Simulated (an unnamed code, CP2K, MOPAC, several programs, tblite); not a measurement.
CdO (4H polytype) from semi-empirical methods to plane-wave DFT

CdO (4H polytype), relaxed with r2SCAN in the unnamed code, was computed with several methods. The symmetry is P6_3mc (No. 186, hexagonal); conventional cell a = 3.609 Å, c = 11.573 Å, 16.32 Å³ an atom. Cd has 4 O at 2.20–2.21 Å; Cd has 4 O at 2.19–2.20 Å; O has 4 Cd at 2.19–2.21 Å; O has 4 Cd at 2.20 Å. No spin polarisation and no zero-point or thermal motion; the cell was built from a prototype and may be hypothetical.

```cif
data_structure
_symmetry_space_group_name_H-M 'P 1'
_symmetry_Int_Tables_number 1
_cell_length_a 3.6094
_cell_length_b 3.6094
_cell_length_c 11.5728
_cell_angle_alpha 90.000
_cell_angle_beta 90.000
_cell_angle_gamma 120.000
_cell_volume 130.57
loop_
_atom_site_label
_atom_site_type_symbol
_atom_site_fract_x
_atom_site_fract_y
_atom_site_fract_z
_atom_site_occupancy
Cd1 Cd 0.00000 0.00000 0.99836 1
Cd2 Cd 0.33333 0.66667 0.24863 1
Cd3 Cd 0.00000 0.00000 0.49836 1
Cd4 Cd 0.66667 0.33333 0.74863 1
O1 O 0.00000 0.00000 0.18926 1
O2 O 0.33333 0.66667 0.43876 1
O3 O 0.00000 0.00000 0.68926 1
O4 O 0.66667 0.33333 0.93876 1
```

Gaps and times are for a single point on this cell; volume and bulk modulus come from each method's own relaxation or energy curve at fixed shape, which is too stiff where a cell has free coordinates or axes. Times are rough, from shared hosts (Arm Neoverse N1), and each method has its own mesh and cell size. A double dagger marks a value from a curve with shape and coordinates held. PM6 (MOPAC), PM7 (MOPAC), GFN1-xTB (tblite), GFN2-xTB (tblite) treat a cluster of cells at its zone centre, which samples few k points: where these miss a band edge, the gap comes out too large for that reason alone. Gaps from k meshes are read at a limited set of points (mesh, symmetry points, PBE's band edges), so each method's own least gap may be somewhat smaller. xTB and the PM methods were fitted mostly to molecules, and can miss a solid's gap by electronvolts. Minimal bases can be far off for gaps. d marks a direct gap, i an indirect one (no mark: not told apart), a dash a value that wasn't computed or didn't pass its checks.

```tsv
method	kind	gap (eV)	own volume (Å³/atom)	bulk modulus (GPa)	atoms computed	processor time
GFN1-xTB (tblite)	tight binding	0.01	–	–	72	–
PM7 (MOPAC)	semi-empirical	7.68	17.61‡	213‡	72	–
PM6 (MOPAC)	semi-empirical	3.17	–	–	72	–
GFN2-xTB (tblite)	tight binding	0	–	–	72	–
light PBE (260 eV and a coarse mesh)	light plane-wave	0	–	–	8	14 s
PBE/SZV (CP2K)	small basis	0	17.71‡	89‡	8	–
PBE	semilocal	0	16.92	92‡	8	73 s
PBE/DZVP (CP2K)	small basis	0	17.22‡	88‡	8	–
r2SCAN	semilocal	0.10 d	16.32	108‡	8	2.5 min
```

Volumes against r2SCAN's: PBE +3.7 %.

With PBE the bands overlap or touch, or nearly. Semilocal functionals can close a real gap, so this doesn't show a metal; small gaps of other methods may in turn close between the points read or with spin-orbit coupling, and the solid may be a semimetal.

Spin-orbit coupling is left out.

The PAW potentials are those of the set soft_1; totals can't be set beside those of other sets.
